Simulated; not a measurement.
## Relaxing hafnium (simple cubic)

All numbers below come from an electronic-structure code, DFT, PBE, plane waves (420 eV) with PAW, scalar-relativistic.

k-point mesh 11×11×11, Fermi-Dirac smearing 0.1 eV, no spin polarisation. Cell and atoms relax.

Starting structure:

```yaml
crystal:
  lattice:
    - [2.89132, 0.00000, 0.00000]
    - [0.00000, 2.89132, 0.00000]
    - [0.00000, 0.00000, 2.89132]
  atoms:
    - { symbol: Hf, position: [0.00000, 0.00000, 0.00000] }
```

What cell does the relaxation end in?

Pm-3m with a = 2.917 Å; 24.83 Å³ per atom against 24.17 at the start (2.7 %).

How much energy does the relaxation gain?

4.1 meV per atom.

The PBE relaxation behind this took 13 s of wall time on one thread (processor not recorded). The program was a development build.
